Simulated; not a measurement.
# Cu2S: a single-point run

The task is a single-point run on Cu2S. The structure is shown as the input types it. The cell is built on a prototype (antifluorite) and needn't be the phase found in nature.

Computed with an electronic-structure code (density functional or hybrid calculation with the settings of its input, plane waves (as first typed), unless a step's input says otherwise).

3 further runs of the same task are left out: 2 for a known fault of the program, 1 that didn't finish.

### Step 1. The system as given

The structure is cubic, space group Fm-3m (No. 225). The conventional cell has a = 5.529 Å, b = 5.529 Å, c = 5.529 Å, α = 90.00°, β = 90.00°, γ = 90.00°. S (site symmetry m-3m) has 8 Cu at 2.39 Å as nearest neighbours. Cu (site symmetry -43m) has 4 S at 2.39 Å as nearest neighbours.

As a file:

```cif
data_structure
_symmetry_space_group_name_H-M 'P 1'
_symmetry_Int_Tables_number 1
_cell_length_a 3.9097
_cell_length_b 3.9097
_cell_length_c 3.9097
_cell_angle_alpha 60.000
_cell_angle_beta 60.000
_cell_angle_gamma 60.000
_cell_volume 42.26
loop_
_atom_site_label
_atom_site_type_symbol
_atom_site_fract_x
_atom_site_fract_y
_atom_site_fract_z
_atom_site_occupancy
S1 S 0.00000 0.00000 0.00000 1
Cu1 Cu 0.25000 0.25000 0.25000 1
Cu2 Cu 0.75000 0.75000 0.75000 1
```

### Step 2. The run

The input, input.yaml:

```yaml
crystal:
  lattice:
    - [0.0, 2.7645764526, 2.7645764526]
    - [2.7645764526, 0.0, 2.7645764526]
    - [2.7645764526, 2.7645764526, 0.0]
  atoms:
    - { symbol: S, position: [0.0, 0.0, 0.0] }
    - { symbol: Cu, position: [0.25, 0.25, 0.25] }
    - { symbol: Cu, position: [0.75, 0.75, 0.75] }
kpoints:
  mp_grid: { grid: [6, 6, 6] }
hamiltonian:
  xc: r2scan
scf:
  occupations: { method: fermi_dirac, width: 0.02 }
  n_extra_bands: 4
  mixing: { beta: 0.005 }
  max_iter: 99
output:
  forces: true
  stress: true
  eigenvalues: true
```

Launch:

```console
dft run input.yaml --threads 4 --pin off --max-ram 3686MiB --backend cpu --events-out ev --progress --plain --runs-dir out
```

What happens when this is run?

This run ends as converged. That alone doesn't make the input a sound one.

The suspect setting: scf.mixing.beta is 0.005. The risk: mixing too weak. Here it converged all the same; such a setting changes the road, not the converged state.

Run again and compare: delete scf.mixing.beta (the default then holds).

Cost: of two timed runs behind this (inputs of 3 atoms), the shorter took 1.7 s of wall time and the longer 1.8 s, on 4 threads (processor not recorded). Of these: r2SCAN single point, 1.8 s. The program was a development build.
